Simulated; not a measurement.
**Is this Hf₃ZrTe₈ structure a true minimum?**

It was reached by relaxing an invented guess, and it needn't be the stable form of this composition.

Method: DFT PBE, scalar-relativistic, plane waves, PAW. Settings: cutoff 420 eV, Γ-centred mesh 6×6×6 on the computed 12-atom cell, Gaussian smearing of 0.10 eV; no spin polarisation.

The cell below (12 atoms, space group P2/m (No. 10)) is relaxed within its symmetry.

```cif
data_structure
_symmetry_space_group_name_H-M 'P 1'
_symmetry_Int_Tables_number 1
_cell_length_a 6.8905
_cell_length_b 7.9532
_cell_length_c 7.1709
_cell_angle_alpha 90.000
_cell_angle_beta 89.988
_cell_angle_gamma 90.000
_cell_volume 392.98
loop_
_atom_site_label
_atom_site_type_symbol
_atom_site_fract_x
_atom_site_fract_y
_atom_site_fract_z
_atom_site_occupancy
Zr1 Zr 0.00000 0.50000 0.00000 1
Hf1 Hf 0.00000 0.00000 0.00000 1
Hf2 Hf 0.50000 0.74957 0.00000 1
Hf3 Hf 0.50000 0.25043 0.00000 1
Te1 Te 0.16779 0.75152 0.24822 1
Te2 Te 0.66454 0.50000 0.24843 1
Te3 Te 0.16779 0.24848 0.24822 1
Te4 Te 0.66692 0.00000 0.24690 1
Te5 Te 0.83221 0.75152 0.75178 1
Te6 Te 0.33546 0.50000 0.75157 1
Te7 Te 0.83221 0.24848 0.75178 1
Te8 Te 0.33308 0.00000 0.75310 1
```

For the test it was strained at random (σ = 1.5 % a component), the atoms were moved at random (σ = 0.10 Å), and all was relaxed again on a coarse 4×4×4 mesh (in the run’s order of axes) with 0.20 eV smearing, with no symmetry imposed.

No dispersion correction is applied, so the spacing and binding between layers, chains or molecules are poorly described. These runs have no spin–orbit coupling, which can matter for Hf and Te.

Q: What happens?

A: It returns, within 1 meV/atom of the unmoved cell on that mesh and with the same symmetry when read at 0.1 Å (P-1 at 0.01 Å, so small strains and shifts remain). So it is stable against the distortions that fit this cell and that this random move excites. Modes that don't fit the cell aren't tested.

Wall-clock times with 12 atoms in the input, where recorded: PBE single point, 20 s; PBE cell relaxation (2 runs), 4.9 to 5.8 min each. They ran on 4 threads of Intel Xeon Platinum 8259CL (Skylake/Cascade Lake). Launch command: `dft run input.yaml --threads 4 --pin off --max-ram 8192MiB --backend cpu --events-out ev --progress --plain --runs-dir out`. Each time covers all that its run computed. The hosts were shared, so the times are rough. The program was a development build.
